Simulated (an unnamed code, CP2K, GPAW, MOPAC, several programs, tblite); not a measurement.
## Many methods on one cell: Mg2SO (ordering on wurtzite)

An ordered 4-atom cell of Mg2SO on the wurtzite lattice (P3m1), relaxed with r2SCAN in the unnamed code, was computed with several methods. It is trigonal, P3m1 (No. 156); conventional cell a = 3.627 Å, c = 5.923 Å, 16.87 Å³ an atom. Around O lie 4 Mg at 1.95–2.15 Å; around S lie 4 Mg at 2.33–2.45 Å; around Mg lie 1 O at 1.95 Å and 3 S at 2.33 Å; around Mg lie 3 O at 2.15 Å and 1 S at 2.45 Å. No spin polarisation. The prototype was imposed, so other structures may be more stable.

```
O S Mg
1.0
     3.62717    0.00000    0.00000
    -1.81359    3.14122    0.00000
     0.00000    0.00000    5.92297
O S Mg
1 1 2
Direct
  0.66667 0.33333 0.99986
  0.33333 0.66667 0.49662
  0.66667 0.33333 0.67017
  0.33333 0.66667 0.08335
```

Gaps and times are for a single point on this cell; volume and bulk modulus come from each method's own relaxation or energy curve at fixed shape, which is too stiff where a cell has free coordinates or axes. Times are rough, from shared hosts (Arm Neoverse V1), and each method has its own mesh and cell size. A dagger marks a closed or tiny gap in a crystal that DFT finds insulating: a failure of the method or a wrong SCF state. A double dagger marks a value from a curve with shape and coordinates held. PM6 (MOPAC), PM7 (MOPAC), GFN1-xTB (tblite), GFN2-xTB (tblite) treat a cluster of cells at its zone centre, which samples few k points: where these miss a band edge, the gap comes out too large for that reason alone. Gaps from k meshes are read at a limited set of points (mesh, symmetry points, PBE's band edges), so each method's own least gap may be somewhat smaller. xTB and the PM methods were fitted mostly to molecules, and can miss a solid's gap by electronvolts. Minimal bases can be far off for gaps. GLLB-SC's gap includes the derivative discontinuity. d marks a direct gap, i an indirect one (no mark: not told apart), a dash a value that wasn't computed or didn't pass its checks.

```json
{"method": "light PBE (260 eV and a coarse mesh)", "kind": "light plane-wave", "gap (eV)": "1.55 d", "own volume (Å³/atom)": "–", "bulk modulus (GPa)": "–", "atoms computed": "4", "processor time": "1.8 s"}
{"method": "GFN1-xTB (tblite)", "kind": "tight binding", "gap (eV)": "0.00†", "own volume (Å³/atom)": "17.04‡", "bulk modulus (GPa)": "61‡", "atoms computed": "72", "processor time": "–"}
{"method": "PBE", "kind": "semilocal", "gap (eV)": "1.60 d", "own volume (Å³/atom)": "17.27", "bulk modulus (GPa)": "76‡", "atoms computed": "4", "processor time": "11 s"}
{"method": "GFN2-xTB (tblite)", "kind": "tight binding", "gap (eV)": "0.00†", "own volume (Å³/atom)": "–", "bulk modulus (GPa)": "–", "atoms computed": "72", "processor time": "–"}
{"method": "PBE/SZV (CP2K)", "kind": "small basis", "gap (eV)": "0.00†", "own volume (Å³/atom)": "18.34‡", "bulk modulus (GPa)": "47‡", "atoms computed": "4", "processor time": "–"}
{"method": "PBE/DZVP (CP2K)", "kind": "small basis", "gap (eV)": "1.35 d", "own volume (Å³/atom)": "–", "bulk modulus (GPa)": "–", "atoms computed": "4", "processor time": "–"}
{"method": "r2SCAN", "kind": "semilocal", "gap (eV)": "2.15 d", "own volume (Å³/atom)": "16.87", "bulk modulus (GPa)": "83‡", "atoms computed": "4", "processor time": "26 s"}
{"method": "PM7 (MOPAC)", "kind": "semi-empirical", "gap (eV)": "2.15", "own volume (Å³/atom)": "–", "bulk modulus (GPa)": "–", "atoms computed": "72", "processor time": "–"}
{"method": "PBE/single zeta (GPAW)", "kind": "small basis", "gap (eV)": "1.38 d", "own volume (Å³/atom)": "–", "bulk modulus (GPa)": "–", "atoms computed": "4", "processor time": "–"}
{"method": "GLLB-SC (GPAW)", "kind": "model potential", "gap (eV)": "3.80", "own volume (Å³/atom)": "–", "bulk modulus (GPa)": "–", "atoms computed": "4", "processor time": "–"}
{"method": "PM6 (MOPAC)", "kind": "semi-empirical", "gap (eV)": "2.35", "own volume (Å³/atom)": "–", "bulk modulus (GPa)": "–", "atoms computed": "72", "processor time": "–"}
```

Against r2SCAN (2.15 eV) and with closed or daggered gaps left aside, the nearest gap at the points sampled is that of PM7 (MOPAC) (0.00 eV) and the farthest that of GLLB-SC (GPAW) (+1.65 eV). r2SCAN is only a yardstick of convenience: semilocal gaps usually lie below measured ones, which GLLB-SC and hybrids aim to mend.

Volumes against r2SCAN's: PBE +2.4 %.
